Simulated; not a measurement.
Method: DFT PBE, scalar-relativistic, plane waves, PAW. Cutoff 420 eV, Γ-centred meshes of about 0.25 Å⁻¹ or finer for metals and 0.3 Å⁻¹ for insulators (2π included), Gaussian smearing. No spin polarisation.

These are static total energies at zero pressure.

Compare these two cells of SnBi₂O₂, each relaxed at this level.

A.

```
CELL_PARAMETERS angstrom
-1.91762 1.91762 7.38268
1.91762 -1.91762 7.38268
1.91762 1.91762 -7.38268
ATOMIC_POSITIONS crystal
Sn 0.66470 0.66470 0.00000
Bi 0.33494 0.33494 0.00000
Bi 0.00541 0.00541 0.00000
O 0.74747 0.24747 0.50000
O 0.24747 0.74747 0.50000
```

B.

```
CELL_PARAMETERS angstrom
3.35252 0.00000 0.00000
-1.67626 2.90337 0.00000
0.00000 0.00000 11.36546
ATOMIC_POSITIONS crystal
Sn 0.00000 0.00000 0.00000
Bi 0.33333 0.66667 0.37642
Bi 0.66667 0.33333 0.62358
O 0.66667 0.33333 0.08675
O 0.33333 0.66667 0.91325
```

Question: Which would you expect to be lower, and how large is the difference?

Answer: B is lower, by 32 meV/atom. A has space group I4mm (No. 107), 21.7 Å³/atom and no gap on its mesh; B has space group P-3m1 (No. 164), 22.1 Å³/atom and no gap. Counting O atoms around Bi and Sn (those within 1.25 times the shortest such distance or 1.15 times the sum of covalent radii; the shortest distance is added where it is long for a bond; a slash parts the counts of unlike sites), A has Sn 4, Bi 4/8 from 4.1 Å and B has Sn 6, Bi 3 from 3.8 Å. In A, around Sn lie 4 O at 2.27 Å and 8 Bi at 3.59–3.70 Å; around Bi on its first site lie 4 O at 2.31 Å, 4 Sn at 3.70 Å and 8 Bi at 3.70–3.84 Å; around O lie 2 Sn at 2.27 Å, 2 Bi at 2.31 Å, 4 O at 2.71 Å, 4 O at 3.84 Å, 2 Bi at 4.06 Å and 2 Bi at 4.26 Å; 1 more site not described. In B, around Sn lie 6 O at 2.17 Å; around Bi lie 9 Bi at 3.35–3.41 Å and 3 O at 3.82 Å; O has 3 Sn at 2.17 Å, 3 O at 2.76 Å, 6 O at 3.35 Å and 3 Bi at 3.82 Å. Both come from trial cells of a structure search.

No dispersion correction is applied, so the spacing and binding between layers, chains or molecules are poorly described (P-3m1), and this can change margins and order among such cells. Spin–orbit coupling, which can matter for Bi, is left out. B has imaginary phonons (to 30i cm⁻¹ on its k mesh, which matters in a metal), so it may be a saddle point. Other cells relaxed within their symmetry can be saddle points.

Wall-clock times, where recorded: PBE cell relaxation (2 runs, 5 atoms), 2.7 to 10 min each on one thread; PBE phonon run, 14 min on 3 threads. They ran on Intel Xeon Platinum 8259CL (Skylake/Cascade Lake). Launch command of the longest: `dft run input.yaml --threads 3 --pin off --max-ram 7680MiB --backend cpu --events-out ev --progress --plain --runs-dir out`. Each time covers all that its run computed. The hosts were shared, and the program was a development build.
